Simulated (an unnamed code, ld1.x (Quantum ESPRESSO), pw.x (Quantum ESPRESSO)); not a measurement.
Equation-of-state test of one PAW potential (Mo (Z = 42))

ld1.x (Quantum ESPRESSO) 7.5 input, shortened:

```
&input
   title='Mo', zed=42., rel=1, dft='PBE', iswitch=3,
   config='[Kr] 4d5 5s1 5p0'
 /
 &inputp
   pseudotype=3, lpaw=.true., tm=.true., lloc=-2, rcloc=3.46,
   nlcc=.true., new_core_ps=.true.,
   which_augfun='BESSEL', rmatch_augfun=1.70
 /
6
5S  1  0   1.00   0.00  2.35  3.20  0.0
5S  1  0   0.00   0.05  2.35  3.20  0.0
5P  2  1   0.00   0.00  3.35  4.15  0.0
5P  2  1   0.00   0.50  3.35  4.15  0.0
4D  3  2   5.00   0.00  1.60  2.25  0.0
4D  3  2   0.00   0.10  1.60  2.25  0.0
 &test
   configts(1)='4d5 5s1 5p0'
 /
```

Atomic tests: cutoffs needed: 18 Ry and 35 Ry (the cutoffs (Ry, on a coarse ladder) from which the occupation-weighted sum of valence levels, in a spherical-Bessel basis at the reference potential, stays within 10 and 1 mRy of its value at 400 Ry); ghost test: no extra level below or beside the all-electron valence levels (s, p, d, f tested) (spherical-Bessel basis up to 400 Ry, 20 bohr box); configuration tests: 2 of 7 tests not solved or not reliable.

Crystal test: bcc Mo in pw.x 7.5, no spin, 15³ k-points, Fermi–Dirac smearing 0.01 Ry, cutoffs 45/360 Ry. The reference is all-electron LAPW (unnamed code) with the same functional, mesh and smearing; V0 and B0 come from Birch–Murnaghan fits to the pressures at five volumes. Errors are pseudo minus all-electron; Δ is the rms difference of the E(V) curves that follow from these fits, minima aligned, over ±6 % about the mean V0. Mesh and smearing are coarse, so the numbers serve the comparison and aren't converged zero-temperature values; the lattice is a test structure that the element need not adopt.

All-electron: a0 = 3.162 Å (V0 = 15.80 Å³/atom), B0 = 259.2 GPa.

Problem. How far does the potential miss the all-electron equation of state?

Solution. mean pressure error (GPa): +28.45. The pressure does not cross zero within the volumes sampled, so no fit is given. The largest radius (4.15 bohr) exceeds half the bond length (2.59 bohr), so the spheres overlap, which is one possible source of error among others. This is a poor potential for the solid. Atomic configuration tests: 2 of 7 tests not solved or not reliable.

| V (Å³/atom) | P all-electron (GPa) | P pseudo (GPa) |
| --- | --- | --- |
| 15.012 | 14.82 | 51.67 |
| 15.407 | 6.93 | 38.98 |
| 15.802 | -0.00 | 27.89 |
| 16.197 | -6.08 | 18.20 |
| 16.592 | -11.41 | 9.77 |

Problem. At the middle volume, how do free energy and pressure move when the wave cutoff is lowered (ecutrho held at 360 Ry)?

Solution.

```csv
cutoff (Ry),shift of F (meV/atom),shift of P (GPa)
20,+37.3,-2.85
27,+12.1,-0.19
36,+0.7,+0.01
```

Input at the middle volume:

```
&control
  calculation='scf', prefix='x', pseudo_dir='./', outdir='./tmp', tstress=.true., disk_io='none'
/
&system
  ibrav=0, nat=1, ntyp=1, ecutwfc=45, ecutrho=360, nbnd=10,
  occupations='smearing', smearing='fd', degauss=0.01
/
&electrons
  conv_thr=1e-09, mixing_beta=0.4, electron_maxstep=70
/
ATOMIC_SPECIES
Mo 1.0 Mo.UPF
CELL_PARAMETERS angstrom
  -1.58082582 1.58082582 1.58082582
  1.58082582 -1.58082582 1.58082582
  1.58082582 1.58082582 -1.58082582
ATOMIC_POSITIONS crystal
Mo 0.0000 0.0000 0.0000
K_POINTS automatic
15 15 15 0 0 0
```

```bash
pw.x < Mo.scf.in > Mo.scf.out
```

Lines of the output:

```
Message from routine setup:
     using ibrav=0 with symmetry is DISCOURAGED, use correct ibrav instead
     lattice parameter (alat)  =       5.1742  a.u.
     unit-cell volume          =     106.6372 (a.u.)^3
     number of electrons       =         6.00
     number of Kohn-Sham states=           10
     kinetic-energy cutoff     =      45.0000  Ry
     charge density cutoff     =     360.0000  Ry
     scf convergence threshold =      1.0E-09
     Exchange-correlation= SLA  PW   PBX  PBC
     number of k points=   120  Fermi-Dirac smearing, width (Ry)=  0.0100
     iteration #  1     ecut=    45.00 Ry     beta= 0.40
     total energy              =    -257.00630855 Ry
     estimated scf accuracy    <       0.61566699 Ry
     iteration #  2     ecut=    45.00 Ry     beta= 0.40
     total energy              =    -256.98389599 Ry
     estimated scf accuracy    <       0.09472253 Ry
     iteration #  3     ecut=    45.00 Ry     beta= 0.40
     total energy              =    -256.98648388 Ry
     estimated scf accuracy    <       0.00034317 Ry
     iteration #  4     ecut=    45.00 Ry     beta= 0.40
     total energy              =    -256.98676763 Ry
     estimated scf accuracy    <       0.00005901 Ry
     iteration #  5     ecut=    45.00 Ry     beta= 0.40
     total energy              =    -256.98677652 Ry
     estimated scf accuracy    <       0.00000055 Ry
     iteration #  6     ecut=    45.00 Ry     beta= 0.40
     total energy              =    -256.98677769 Ry
     estimated scf accuracy    <       0.00000029 Ry
     iteration #  7     ecut=    45.00 Ry     beta= 0.40
     total energy              =    -256.98677777 Ry
     estimated scf accuracy    <       0.00000005 Ry
     iteration #  8     ecut=    45.00 Ry     beta= 0.40
     the Fermi energy is    15.3833 ev
!    total energy              =    -256.98677778 Ry
     estimated scf accuracy    <          4.4E-10 Ry
     smearing contrib. (-TS)   =      -0.00303303 Ry
     The total energy is F=E-TS. E is the sum of the following terms:
     one-electron contribution =      11.31839847 Ry
     hartree contribution      =       0.15758536 Ry
     xc contribution           =     -24.26509608 Ry
     ewald contribution        =     -21.92802577 Ry
     one-center paw contrib.   =    -222.26660673 Ry
     convergence has been achieved in   8 iterations
          total   stress  (Ry/bohr**3)                   (kbar)     P=      278.93
     Message from routine punch:
     Nothing written, as per user request (disk_io='none')
```

The run at the middle volume (120 k-points, 8 iterations) took about 12 s on one core of a shared host (Neoverse-V1, 32 threads, 247 GiB, load 27).
